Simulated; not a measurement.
# Ta₅Ti₃: which arrangement of Ti and Ta?

Computed with DFT PBE, scalar-relativistic, plane waves, PAW. All cells share a 420 eV cutoff and Γ-centred k meshes spaced at most about 0.3 Å⁻¹ (about 0.25 or finer for metals, 2π included). No spin polarisation.

These are static total energies at zero pressure. Each row is a relaxed arrangement of Ti and Ta on shared sites of the bcc type. The column n gives the unlike atoms among the 8 nearest shared sites, averaged over those sites; energies count from the lowest row.

```csv
row,space group,source,atoms,n (of 8),V (Å³/atom),gap on mesh (eV),ΔE (meV/atom)
1,Cmmm (No. 65),invented,8,1.00,17.91,0,0.0
2,P4/mmm (No. 123),invented,8,2.00,17.92,0,?
3,Im-3m (No. 229),invented,8,6.00,17.76,0,27.0
4,P4/mmm (No. 123),invented,8,6.00,17.82,0,34.2
5,P4/mmm (No. 123),invented,8,6.00,17.77,0,34.9
```

The cell of row 2:

```
Ti Ta
1.0
     3.30479    0.00000    0.00000
     0.00000    3.30479    0.00000
     0.00000    0.00000   13.12472
Ti Ta
3 5
Direct
  0.50000 0.50000 0.62423
  0.50000 0.50000 0.37577
  0.00000 0.00000 0.50000
  0.00000 0.00000 0.74664
  0.00000 0.00000 0.25337
  0.00000 0.00000 0.00000
  0.50000 0.50000 0.87202
  0.50000 0.50000 0.12798
```

Q: Estimate the missing energy, and say where the row ranks.

A: 4.1 meV/atom, level, within the noise, with row 1 and below row 3. The energy rises with n on the whole, though n alone doesn't fix it. Row 2: Ti on a site of symmetry 4mm is surrounded by 4 Ta at 2.84 Å, 4 Ti at 2.85 Å, 1 Ta at 3.25 Å and 5 Ti at 3.26–3.30 Å; Ti on a site of symmetry 4/mmm has 8 Ti at 2.85 Å, 2 Ta at 3.24 Å and 4 Ti at 3.30 Å; Ta on a site of symmetry 4mm has 4 Ti at 2.84 Å, 4 Ta at 2.86 Å, 1 Ti at 3.24 Å and 5 Ta at 3.30–3.33 Å; Ta on a site of symmetry 4/mmm has 8 Ta at 2.88 Å and 6 Ta at 3.30–3.33 Å; 1 more site not described.

For metals, differences of a few meV/atom aren't resolved. Spin–orbit coupling, which can matter for Ta, is left out. The one arrangement computed on the fcc type lies 82 meV/atom higher than the lowest row. Only small cells were tried; in real samples the shared sites are often disordered. Some candidate types were left out of the draw beforehand, so a known form may be missing.
